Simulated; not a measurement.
An input:

```yaml
crystal:
  lattice:
    - [-2.481933448, 2.1304362864, 1.312010262]
    - [2.1304362864, -2.481933448, 1.312010262]
    - [2.8471209024, 2.8471209024, -1.9557779573]
  atoms:
    - { symbol: Ir, position: [0.9780084481, 0.0219915519, 0.0] }
    - { symbol: Ir, position: [0.7719915519, 0.2280084481, 0.5] }
hamiltonian:
  xc: lda
  pseudopotentials:
    kind: paw
    paw:
      Ir: "pseudopotentials/Ir.paw"
basis:
  ecutwfc: 420
  fft_grid_basis: typed
kpoints:
  mp_grid: { grid: [17, 17, 10], shift: [0, 0, 0] }
magnetization:
  spin_polarized: false
scf:
  occupations: { method: fermi_dirac, width: 0.1 }
  lower_state_search: "off"
output:
  stress: true
```

Output

```
Warning: the record states the generating functional pbe (its physics header spells it `PBE`), which answers neither for hamiltonian.xc's functional nor for the lda family's — results may be inconsistent (PPs are generated against a specific XC)
Engine: dft, aarch64-unknown-linux-gnu
Pseudopotentials: kind: paw
Pseudopotential: Ir, paw, valence charge 17, recommended cutoff 420 eV (normal) 
Functional definition: SPW92
  exchange = slater_x
  correlation = pw_c
Crystal: 2 atoms, lattice volume = 31.288 Å³
Basis set: ecut = 420 eV, 631 PW (Γ)
Bands: 21, of which v1, the nominal top of the filled ones, is band 17 counted from 1 (16 counted from 0)
Symmetry: 4 space group operations
Space group: C2/c (ITA 15), of the structure as read, at distance tolerance 3.2e-5 Å
k-points: 774 of 2890
Non-local potential: Ir, projectors of the file, l = 0: 3, l = 1: 2, l = 2: 2, l = 3: 1
PAW form: soft (Blöchl's): semilocal exchange-correlation on the pseudo side does not see the compensation charge
PAW frozen core: Ir, regenerated for the run's functional, and the local potential with it (the file was generated under x = pbe(κ = 0.804, μ = 0.2195149727645171), c = pbe(β = 0.06672455060314922))
PAW one-centre angular grid: Ir, 590 points (default); XC on 64 Gauss nodes
Initial density: superposition of atomic densities (neutral atoms: chi_scale 0, normalization atom), corrected by the library's trained network
Initial wavefunctions: pseudopotential atomic-orbital guess
Functional: x = slater, c = lda
SCF iter   1: F=—  HF=-23325.799936 eV  |F-HF|=—  |Δ(HF+E_count)|=         —  Δρ=1.22e-2  dr2=1.33e-2  ethr=1.77e-3  ⟨swp⟩=4.4  Hψ=61869  notcnv=0
SCF iter   2: F=—  HF=-23325.799405 eV  |F-HF|=—  |Δ(HF+E_count)|=   5.30e-4  Δρ=6.80e-3  dr2=4.28e-3  ethr=3.91e-5  ⟨swp⟩=1.6  Hψ=25679  notcnv=0
SCF iter   3: F=—  HF=-23325.798839 eV  |F-HF|=—  |Δ(HF+E_count)|=   5.66e-4  Δρ=5.23e-4  dr2=4.60e-5  ethr=1.26e-5  ⟨swp⟩=1.2  Hψ=17625  notcnv=0
SCF iter   4: F=—  HF=-23325.798830 eV  |F-HF|=—  |Δ(HF+E_count)|=   9.69e-6  Δρ=8.42e-5  dr2=1.23e-6  ethr=1.35e-7  ⟨swp⟩=2.1  Hψ=23518  notcnv=0
iter 5 did not close the SCF: its close was put off for the readings that it lacked (scf_convergence_deferred on its scf_iter line)
SCF iter   5: F=-23325.798829 eV  HF=-23325.798829 eV  |F-HF|=1.35e-9  |Δ(HF+E_count)|=   3.10e-8  Δρ=1.62e-5  dr2=3.82e-8  ethr=3.63e-9  ⟨swp⟩=2.3  Hψ=25104  notcnv=0
SCF iter   6: F=-23325.798830 eV  HF=-23325.798830 eV  |F-HF|=7.64e-11  |Δ(HF+E_count)|=   5.33e-9  Δρ=2.47e-6  dr2=1.21e-9  ethr=1.12e-10  ⟨swp⟩=2.0  Hψ=49479  notcnv=0
SCF 1 converged in 6 iterations: F = -23325.798830 eV  dr2 = 1.21e-9
SCF converged after 6 iterations
Free energy (F): -23325.798830 eV
Harris-Foulkes:  -23325.798830 eV  (|F-HF|=7.64e-11)
Internal energy: -23325.731782 eV  (E = F + TS)
E sigma→0 (E₀):  -23325.765306 eV
Entropy (-TS):   -0.067048 eV (-33.524 meV/atom)
Fermi energy:    22.081140 eV
--- Per-component energies (eV) ---
  E_band       = -270.417559
  E_kinetic    = 1244.576578
  E_local      = -2487.859576  (includes V_loc(G=0)·N_el)
  E_nonlocal   = 161.047929
  E_hartree    = 943.230599
  E_xc         = -531.269834
  E_vxc        = -597.716634  (∫ρ·V_xc dr)
  E_paw        = -17906.789794  (= ΣΔE_a)
  E_vpaw       = -476.926546  (= ΣTr[D̂ρ^β])
  E_aug_tail   = 0.000103  (compensation charges beyond the density's cutoff)
  E_ewald      = -4749.490991
  E_core_change = 0.823204  (= ΣΔE_core)
  E_smearing   = -0.067048  (= −TS)
  E_closure    = 0.000000  (closes the sum)
  Σ components = -23325.798830   (vs F -23325.798830, Δ=0.00e0)
--- Stress (GPa, compression-positive) ---
      -12.052169      -1.118750      -0.111630
       -1.118750     -12.052169      -0.111630
       -0.111630      -0.111630     -12.476141
  P = ⅓ Tr σ = -12.1935 GPa (-121.935 kbar)
```

Timing: the run behind this (2 atoms in its input) took 9.2 s (wall time) on 2 threads of Arm Neoverse V2. The host was shared with other jobs. The program was a development build.
